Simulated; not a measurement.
# LuSe (rocksalt): exact exchange against the cheap answer (a further series)

How far do hybrid functionals move LuSe (rocksalt) from its cheap description, and at what price?

Method: DFT at several levels, plane waves, PAW.

## Step 1: Starting point

Symmetry: Fm-3m, No. 225, cubic system. Conventional cell: a = 5.576 Å, b = 5.576 Å, c = 5.576 Å, α = 90.00°, β = 90.00°, γ = 90.00°. Around Lu (site symmetry m-3m) lie 6 Se at 2.79 Å. Around Se (site symmetry m-3m) lie 6 Lu at 2.79 Å.

Coordinates:

```cif
data_structure
_symmetry_space_group_name_H-M 'P 1'
_symmetry_Int_Tables_number 1
_cell_length_a 3.9428
_cell_length_b 3.9428
_cell_length_c 3.9428
_cell_angle_alpha 60.000
_cell_angle_beta 60.000
_cell_angle_gamma 60.000
_cell_volume 43.34
loop_
_atom_site_label
_atom_site_type_symbol
_atom_site_fract_x
_atom_site_fract_y
_atom_site_fract_z
_atom_site_occupancy
Lu1 Lu 0.50000 0.50000 0.50000 1
Se1 Se 0.00000 0.00000 0.00000 1
```

An earlier run on this cell at PBE gave 3.12 GPa at 21.671 Å³/atom (8×8×8 mesh), a metal on this mesh. The cell is compressed at this level.

The cell stays fixed from here on.

Levels to run, all on a 6×6×6 mesh: HSE06 + D3(BJ); PBE0 form (fraction 0.35); PBE0 + D4. Hardware: 4 threads of Intel Xeon Platinum 8488C (Sapphire Rapids), shared host.

An earlier series ran PBE on this mesh: volume 21.671 Å³/atom, pressure 3.02 GPa, no gap.

## Step 2: HSE06 + D3(BJ)

The input, input.yaml:

```yaml
crystal:
  lattice:
    - [0.0, 2.7880013778, 2.7880013778]
    - [2.7880013778, 0.0, 2.7880013778]
    - [2.7880013778, 2.7880013778, 0.0]
  atoms:
    - { symbol: Lu, position: [0.5, 0.5, 0.5] }
    - { symbol: Se, position: [0.0, 0.0, 0.0] }
basis:
  ecutwfc: 420
  ecutrho_ratio: 4
kpoints:
  mp_grid: { grid: [6, 6, 6] }
hamiltonian:
  xc: hse06
  dispersion: d3bj
scf:
  occupations: { method: gaussian, width: 0.05 }
  n_extra_bands: 9
output:
  forces: true
  stress: true
  eigenvalues: true
  populations: true
  hubbard: { sites: [{ species: Lu, l: f }] }
  dos: { projected: true, de: 0.02 }
```

On the command line:

```
> dft run input.yaml --threads 4 --pin off --max-ram 6144MiB --backend cpu --events-out ev --progress --plain --runs-dir out
```

Further steps of the session: PBE0 form (fraction 0.35); PBE0 + D4.

Before running it: what results should come out? Wanted: for each run, exact exchange; change of gap; pressure.

The runs gave:

| level | exact exchange | gap on the mesh (eV) | change of gap (eV) | pressure (GPa) | wall time | CPU time |
| --- | --- | --- | --- | --- | --- | --- |
| PBE (earlier series) | 0.00 | metal | 0 | 3.0 | 0.53 s | 1.4 s |
| HSE06 + D3(BJ) | 0.25 | metal | 0 | -2.3 | 15 s | 53 s |
| PBE0 form (fraction 0.35) | 0.35 | metal | 0 | 1.8 | 16 s | 54 s |
| PBE0 + D4 | 0.25 | metal | 0 | -0.4 | 16 s | 53 s |

Changes count from PBE. Times are on 4 threads of Intel Xeon Platinum 8488C (Sapphire Rapids), shared host; the hybrid runs also made densities of states.

Every hybrid shown leaves the cell metallic on this mesh. The pressure spans -2.3 to 3.0 GPa, negative where a level wants a smaller cell on this coarse mesh, whose own error is in all of them. Levels with a dispersion term owe part of their pull to it. «metal» means no gap on the mesh; bands that overlap can still move apart without opening one. The median run with exact exchange took 39 times the CPU time of the cheap one. Gaps are over this coarse mesh alone, and total energies of different levels can't be compared. Spin polarisation wasn't allowed in this run. The program warned that the SCF threshold is loose for the stress of this hybrid run. For a metal under a hybrid functional this mesh is coarse. Spin–orbit coupling is left out, though the cell holds Lu; it splits the 4f levels.
